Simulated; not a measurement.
An input:

```yaml
crystal:
  lattice:
    - [-1.8883477646, 1.8883477646, 1.8883477646]
    - [1.8883477646, -1.8883477646, 1.8883477646]
    - [1.8883477646, 1.8883477646, -1.8883477646]
  atoms:
    - { symbol: Sc, position: [0.0, 0.0, 0.0] }
hamiltonian:
  xc: pbe
  pseudopotentials:
    kind: paw
    paw:
      Sc: "pseudopotentials/Sc.paw"
basis:
  ecutwfc: 420
  fft_grid_basis: typed
kpoints:
  mp_grid: { grid: [14, 14, 14], shift: [0, 0, 0] }
magnetization:
  spin_polarized: false
scf:
  occupations: { method: fermi_dirac, width: 0.1 }
  lower_state_search: "off"
output:
  stress: true
```

and its output:

```
Engine: dft, x86_64-unknown-linux-gnu
Pseudopotentials: kind: paw
Pseudopotential: Sc, paw, valence charge 11, recommended cutoff 420 eV (normal) 
Functional definition: PBE
  parameter kappa = 0.804
  parameter beta = 0.06672455060314922
  exchange = pbe_x(kappa = kappa, mu = beta*pi^2/3)
  correlation = pbe_c(beta = beta)
Crystal: 1 atoms, lattice volume = 26.934 Å³
Basis set: ecut = 420 eV, 531 PW (Γ)
Bands: 10, of which v1, the nominal top of the filled ones, is band 6 counted from 1 (5 counted from 0)
Symmetry: 48 space group operations
Space group: Im-3m (ITA 229), of the structure as read, at distance tolerance 3.0e-5 Å
k-points: 104 of 2744
Non-local potential: Sc, projectors of the file, l = 0: 3, l = 1: 2, l = 2: 3, l = 3: 1
PAW form: soft (Blöchl's): semilocal exchange-correlation on the pseudo side does not see the compensation charge
PAW one-centre angular grid: Sc, 590 points (default); XC on 64 Gauss nodes
Initial density: superposition of atomic densities (neutral atoms: chi_scale 0, normalization atom), corrected by the library's trained network
Initial wavefunctions: pseudopotential atomic-orbital guess
Functional: x = pbe(κ = 0.804, μ = 0.2195149727645171), c = pbe(β = 0.06672455060314922)
SCF iter   1: F=—  HF=-2135.723496 eV  |F-HF|=—  |Δ(HF+E_count)|=         —  Δρ=1.48e-3  dr2=6.37e-4  ethr=1.77e-3  ⟨swp⟩=4.1  Hψ=5378  notcnv=0
SCF iter   2: F=—  HF=-2135.723054 eV  |F-HF|=—  |Δ(HF+E_count)|=   4.42e-4  Δρ=6.70e-4  dr2=4.79e-5  ethr=5.79e-6  ⟨swp⟩=2.3  Hψ=2343  notcnv=0
SCF iter   3: F=—  HF=-2135.723079 eV  |F-HF|=—  |Δ(HF+E_count)|=   2.42e-5  Δρ=2.70e-4  dr2=1.09e-5  ethr=4.36e-7  ⟨swp⟩=2.5  Hψ=1658  notcnv=0
SCF iter   4: F=—  HF=-2135.723086 eV  |F-HF|=—  |Δ(HF+E_count)|=   7.64e-6  Δρ=2.60e-5  dr2=1.39e-7  ethr=9.93e-8  ⟨swp⟩=2.1  Hψ=1274  notcnv=0
iter 5 did not close the SCF: its close was put off for the readings that it lacked (scf_convergence_deferred on its scf_iter line)
SCF iter   5: F=-2135.723086 eV  HF=-2135.723086 eV  |F-HF|=6.58e-8  |Δ(HF+E_count)|=   3.63e-8  Δρ=1.56e-5  dr2=9.71e-8  ethr=1.26e-9  ⟨swp⟩=3.0  Hψ=1697  notcnv=0
SCF iter   6: F=-2135.723086 eV  HF=-2135.723086 eV  |F-HF|=1.27e-8  |Δ(HF+E_count)|=   2.42e-8  Δρ=6.88e-6  dr2=1.89e-8  ethr=8.83e-10  ⟨swp⟩=2.0  Hψ=3098  notcnv=0
SCF 1 converged in 6 iterations: F = -2135.723086 eV  dr2 = 1.89e-8
SCF converged after 6 iterations
Free energy (F): -2135.723086 eV
Harris-Foulkes:  -2135.723086 eV  (|F-HF|=1.27e-8)
Internal energy: -2135.638019 eV  (E = F + TS)
E sigma→0 (E₀):  -2135.680553 eV
Entropy (-TS):   -0.085067 eV (-85.067 meV/atom)
Fermi energy:    8.374106 eV
--- Per-component energies (eV) ---
  E_band       = -181.581892
  E_kinetic    = 258.747771
  E_local      = -878.533892  (includes V_loc(G=0)·N_el)
  E_nonlocal   = 82.807054
  E_hartree    = 299.517015
  E_xc         = -103.462700
  E_vxc        = -127.969203  (∫ρ·V_xc dr)
  E_paw        = -955.243402  (= ΣΔE_a)
  E_vpaw       = -115.672003  (= ΣTr[D̂ρ^β])
  E_aug_tail   = 0.000011  (compensation charges beyond the density's cutoff)
  E_ewald      = -839.469875
  E_smearing   = -0.085067  (= −TS)
  E_closure    = 0.000000  (closes the sum)
  Σ components = -2135.723086   (vs F -2135.723086, Δ=0.00e0)
--- Stress (GPa, compression-positive) ---
       -3.557040       0.000000       0.000000
        0.000000      -3.557040       0.000000
        0.000000       0.000000      -3.557040
  P = ⅓ Tr σ = -3.5570 GPa (-35.570 kbar)
```

Timing: the PBE equation of state behind this took 3 s of wall time on one thread (processor not recorded). The program was a development build.
